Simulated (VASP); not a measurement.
Te2Pt, 12 atoms in the cell. The structure is cubic, space group Pa-3 (No. 205). The conventional cell has a = 6.750 Å, b = 6.750 Å, c = 6.750 Å, α = 90.00°, β = 90.00°, γ = 90.00°. Around Te (site symmetry 3) lie 3 Pt at 2.79 Å and 1 Te at 2.99 Å. Around Pt (site symmetry -3) lie 6 Te at 2.79 Å. The cell was built by a generator and needn't be a form met in nature.

* Program: VASP 6.6.1
* Task: relaxation of cell and atoms
* Functional: PBE
* Potentials or basis: VASP PAW PBE potentials, release 64 (Te, Pt)
* Cutoff: 520 eV
* k mesh: 3 × 3 × 3
* Occupations: gaussian, width 0.15 eV
* Spin: no spin polarisation
* Further INCAR settings: PREC = Normal; LREAL = Auto; ALGO = Fast; EDIFF = 0.0001; IBRION = 2; EDIFFG = -0.08; NSW = 24; ISIF = 3

Potentials or basis: VASP PAW PBE potentials, release 64 (Te, Pt).

Run with:

```sh
$ cat potpaw_PBE.64/Te/POTCAR potpaw_PBE.64/Pt/POTCAR > POTCAR
$ mpirun -np 2 vasp_std > vasp.out
```

Hardware: 2 MPI ranks on Intel(R) Xeon(R) Platinum 8488C (Sapphire Rapids) (shared host).

Problem. How long does it take, and how much memory?

Solution. Wall time 110 s on 2 MPI ranks on Intel(R) Xeon(R) Platinum 8488C (Sapphire Rapids), with other jobs on the host, peak memory 0.26 GiB a rank. Counts: scf iterations 43, k points 4, ion steps 6.
